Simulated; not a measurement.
# AgBr: strain and displacement

```
CELL_PARAMETERS angstrom
0.00000 2.92045 2.92045
2.92045 0.00000 2.92045
2.92045 2.92045 0.00000
ATOMIC_POSITIONS crystal
Ag 0.00000 0.00000 0.00000
Br 0.50000 0.50000 0.50000
```

Atom numbers follow the list: Ag1, Br2.

The structure comes from a relaxation in the same program, started in the rocksalt type, and has space group Fm-3m. Whether it is a known phase or the ground state wasn't checked.

Theory: DFT, PBE, all-electron LAPW, scalar-relativistic.

Numerical set-up: a Γ-centred 13×13×13 k mesh, Fermi–Dirac smearing of 0.03 eV, basis error target 0.25 meV/atom, no spin polarisation.

The unchanged cell is at 0.00 GPa.

Semilocal functionals give too small gaps.

x, y and z are the Cartesian axes of the cell as listed; fractional coordinates follow a strain, and an engineering shear is twice the off-diagonal strain component.

Question: One change gave: energy change +2 meV/atom; stress change (xx, yy, zz, yz, xz, xy) 0.47, 0.47, -0.45, 0.00, 0.00, 0.00 GPa, compression positive; gap on the k mesh 0.71 → 0.59 eV. Which change was it?
A. atom 1 (Ag) moved by (0.1155, 0.1155, 0.1155) Å
B. z strained by +3 % at fixed volume
C. equal xy, yz and zx engineering shear strains of -3 %

Answer: B. For equal xy, yz and zx engineering shear strains of -3 %: energy change +2 meV/atom; stress change (xx, yy, zz, yz, xz, xy) 0.00, 0.00, 0.00, 0.22, 0.22, 0.22 GPa, compression positive; gap on the k mesh 0.71 → 0.68 eV. For atom 1 (Ag) moved by (0.1155, 0.1155, 0.1155) Å: energy change +8 meV/atom; stress change (xx, yy, zz, yz, xz, xy) 0.50, 0.50, 0.50, -0.13, -0.13, -0.13 GPa, compression positive; change of the force on Ag1 (-0.090, -0.090, -0.090) eV/Å; gap on the k mesh 0.71 → 0.70 eV.

Question: What force constant does this one finite step give for Ag1 along its displacement (all its periodic images move with it)?

Answer: k = −ΔF·u/|u|² = 0.78 eV/Å², so the force pulls the atom back.

Run times: 4 timed runs behind this (inputs of 2 atoms) needed 36 s to 1.9 min of wall time each, on one thread of Arm Neoverse V1 (where recorded). Launch command of the longest: `dft run input.yaml --threads 1 --pin off --max-ram 2048MiB --backend cpu --events-out ev --progress --plain --runs-dir out`. Some hosts were shared, and the program was a development build.
